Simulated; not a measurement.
**Na3PaF8 at a changed volume: Pa-231 nuclear quadrupole resonance**

Cell: a structure deposited in the COD, relaxed with PBE at fixed cell and then changed (volume scaled by 0.95).

```cif
data_Na3PaF8
_symmetry_space_group_name_H-M 'I4/mmm'
_symmetry_Int_Tables_number 139
_cell_length_a 5.3999
_cell_length_b 5.3999
_cell_length_c 10.7840
_cell_angle_alpha 90.000
_cell_angle_beta 90.000
_cell_angle_gamma 90.000
loop_
_atom_site_label
_atom_site_type_symbol
_atom_site_symmetry_multiplicity
_atom_site_Wyckoff_symbol
_atom_site_fract_x
_atom_site_fract_y
_atom_site_fract_z
Na1 Na 4 d 0.0000 0.5000 0.2500
Na3 Na 2 b 0.0000 0.0000 0.5000
Pa Pa 2 a 0.0000 0.0000 0.0000
F F 16 m 0.2331 0.2331 0.1169
```

One atom of each set is listed; the run and its k-mesh use a cell of 12 atoms with edges of 6.61, 6.61, 6.61 Å.

Level of theory: DFT, PBE, plane waves and PAW, scalar-relativistic, 420 eV cutoff, Γ-centred 6×6×6 k-points, Fermi–Dirac smearing 0.02 eV.

Pa-231: I = 3/2, Q = -1720 mb (year-2017 value). Static lattice, zero field.

**Question.** Predict the zero-field Pa-231 lines of each site.

**Answer.** For I = 3/2 there is one line, ν = (|C_Q|/2)(1 + η²/3)^½.

```json
{"site": "Pa", "atoms": "1", "V_zz (10²¹ V/m²)": "-0.59", "C_Q (MHz)": "24.7", "η": "0.00", "line frequencies (MHz)": "12.4"}
```

An axis of threefold or higher order runs through Pa, so V_zz lies along it and η is zero.

Spin–orbit coupling is left out, which shifts gradients on Pa by tens of per cent. At this changed cell the PBE pressure is 6 GPa. The atoms aren't relaxed in the changed cell (largest force 0.6 eV/Å).

Time and hardware: a run of the calculation behind this (12 atoms in its input) needed 18 s (wall time) on one thread of Intel Xeon Platinum 8488C (Sapphire Rapids). Launch command: `dft run input.yaml --threads 1 --pin off --max-ram 3072MiB --backend cpu --events-out ev --progress --plain --runs-dir out`. The host was shared with other jobs. The program was a development build.
